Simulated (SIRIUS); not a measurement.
Crystal: CuO.

```xyz
2
Lattice="0.0000 2.3273 2.3273 2.3273 0.0000 2.3273 2.3273 2.3273 0.0000" Properties=species:S:1:pos:R:3 pbc="T T T"
Cu    0.0000    0.0000    0.0000
O     1.1636    1.1636    1.1636
```

Measurements of this composition are mostly on another form, of space group No. 15.

- Program: SIRIUS 7.10.0
- Task: relaxation of cell and atoms
- Functional: RPBE
- Dispersion: D3
- Potentials or basis: PseudoDojo 0.4.1 PBE standard (scalar relativistic)
- Cutoff: 1254 eV
- Density cutoff: 5016 eV
- k mesh: 5 × 5 × 5
- Occupations: fermi-dirac, width 0.05 eV
- Spin: no spin polarisation

At the start: pressure -8.3 GPa; volume 12.60 Å³/atom.

Question: Where does the relaxation end?

Answer: Over 4 steps the energy falls by 25.2 meV/atom and the volume is 11.70 Å³/atom (-7.2 %); space group F-43m (No. 216, to 0.05 Å).

Step by step:
| step | energy change (eV) | largest force (eV/Å) | pressure (GPa) | volume (Å³) |
| --- | --- | --- | --- | --- |
| 1 | 0.0000 | 0.0000 | -8.33 | 25.21 |
| 2 | -0.0168 | 0.0000 | -6.99 | 24.86 |
| 3 | -0.0501 | 0.0000 | 0.79 | 23.24 |
| 4 | -0.0505 | 0.0000 | -0.06 | 23.39 |

Final structure:
```
Cu O
1.0
     0.00000    2.27001    2.27001
     2.27001    0.00000    2.27001
     2.27001    2.27001    0.00000
Cu O
1 1
Cartesian
  0.0000 0.0000 0.0000
  1.1350 1.1350 1.1350
```

Caveat: the k mesh is coarse (spacing up to 0.47 Å⁻¹), so the values aren't converged; the potentials were made for another functional, which shifts forces and pressure; an odd number of electrons without spin polarisation forces a metal; a magnetic or distorted state may lie lower; the run has no spin polarisation; pairwise dispersion overbinds metals, which lowers pressure and volume.

Time and hardware: the RPBE+D3 cell relaxation behind this (2 atoms in its input) took 64 s (wall time) on one thread of Arm Neoverse V1. The host was shared, so the time is rough.
